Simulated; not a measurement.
## A plane-wave run on Cs₂MnS₂

The input, for the program (plane waves, PAW):

```yaml
crystal:
  lattice:
    - [0.0, 0.0, 6.56647]
    - [7.455557, 0.0, 0.0]
    - [3.727778, 7.035574, -3.283235]
  atoms:
    - { symbol: Mn, position: [0.25, 0.0, 0.0] }
    - { symbol: Mn, position: [0.75, 0.0, 0.0] }
    - { symbol: S, position: [0.90209, 0.27841, 0.80418] }
    - { symbol: S, position: [0.09791, 0.72159, 0.19582] }
    - { symbol: S, position: [0.59791, 0.08259, 0.19582] }
    - { symbol: S, position: [0.40209, 0.91741, 0.80418] }
    - { symbol: Cs, position: [0.14886, 0.19093, 0.29772] }
    - { symbol: Cs, position: [0.85114, 0.80907, 0.70228] }
    - { symbol: Cs, position: [0.35114, 0.48865, 0.70228] }
    - { symbol: Cs, position: [0.64886, 0.51135, 0.29772] }
  symmetry: { tolerance: 0.0003 }
kpoints:
  mp_grid: { grid: [6, 6, 6], shift: [0, 0, 0] }
  band_path:
    path:
      - [0.0, 0.0, 0.0]
      - [0.0, 0.0, 0.5]
      - [0.0, 0.35963102, 0.67981551]
      - [0.0, 0.64036898, 0.32018449]
      - [0.0, 0.0, 0.0]
      - [0.60888671, 0.0, -0.30444335]
      - [0.39111329, 0.0, 0.30444335]
      - [0.0, 0.0, 0.5]
      - [0.0, 0.0, 0.0]
      - [0.5, 0.5, 0.0]
      - [0.5, 0.5, 0.25]
    npoints: 6
magnetization:
  spin_polarized: false
scf:
  occupations: { method: fermi_dirac }
  lower_state_search: "off"
  max_iter: 200
hamiltonian:
  pseudopotentials: { kind: paw }
  xc: pbe
basis:
  ecutwfc: 420
  fft_grid_basis: typed
output:
  forces: true
  stress: true
  eigenvalues: true
  bader: true
  populations: true
  elf: true
  write_potential: true
  volumetric_format: npy
  dos:
    e_range: [-12, 8]
    de: 0.05
    projected: { site_lists: { Cs: [Cs], Mn: [Mn], S: [S] } }
checkpoint:
  read: saved_state
```

The run starts from an earlier solution of this cell. 

Output (shortened):

```
SCF iter   1: F=—  Δρ=3.61e-4  dr2=6.00e-4
SCF iter   2: F=—  Δρ=5.47e-4  dr2=3.45e-4
SCF iter   3: F=—  Δρ=3.82e-4  dr2=1.63e-4
SCF iter   4: F=—  Δρ=1.37e-4  dr2=3.57e-5
SCF iter   5: F=—  Δρ=5.43e-5  dr2=9.01e-6
SCF iter   6: F=—  Δρ=4.87e-5  dr2=3.18e-6
SCF iter   7: F=—  Δρ=1.23e-5  dr2=4.54e-7
SCF iter   8: F=-34093.8490 eV  Δρ=3.79e-6  dr2=6.18e-8
Free energy (F): -34093.8490 eV
Harris-Foulkes:  -34093.8490 eV  (|F-HF|=2.54e-8)
Internal energy: -34093.3270 eV  (E = F + TS)
E sigma→0 (E₀):  -34093.5880 eV
Entropy (-TS):   -0.5220 eV (-52.203 meV/atom)
Fermi energy:    6.2704 eV
--- Per-component energies (eV) ---
  E_band       = -914.1065
  E_kinetic    = 1596.4100
  E_local      = -8814.7638  (includes V_loc(G=0)·N_el)
  E_nonlocal   = 725.7394
  E_hartree    = 3713.4891
  E_xc         = -1307.1201
  E_vxc        = -1138.5407  (∫ρ·V_xc dr)
  E_paw        = -25272.9276  (= ΣΔE_a)
  E_vpaw       = -709.9033  (= ΣTr[D̂ρ^β])
  E_aug_tail   =  0.0000  (compensation charges beyond the density's cutoff)
  E_ewald      = -4734.1539
  E_smearing   = -0.5220  (= −TS)
--- Forces (eV/Å), atoms counted from 1 ---
  atom   1  Mn     0.0000     0.0000     0.0000
  atom   2  Mn     0.0000     0.0000     0.0000
  atom   3  S     -1.4187     1.4812     0.0000
  atom   4  S      1.4187    -1.4812     0.0000
  atom   5  S     -1.4187    -1.4812     0.0000
  atom   6  S      1.4187     1.4812     0.0000
  atom   7  Cs    -0.1054    -0.0886     0.0000
  atom   8  Cs     0.1054     0.0886     0.0000
  atom   9  Cs    -0.1054     0.0886     0.0000
  atom  10  Cs     0.1054    -0.0886     0.0000
--- Stress (GPa, compression-positive) ---
       -3.5411       0.0000       0.0000
        0.0000      -3.9080       0.0000
        0.0000       0.0000      -6.9822
  P = ⅓ Tr σ = -4.8104 GPa (-48.104 kbar)
```

Origin: a known structure type with other elements, at an estimated volume, so it need not be a known compound. Caveats: no spin polarisation, so a magnetic state may lie lower; atoms or cell far from equilibrium.

Timing: the run behind this (10 atoms in its input) took 3.7 min on one thread (processor not recorded). The program was a development build.
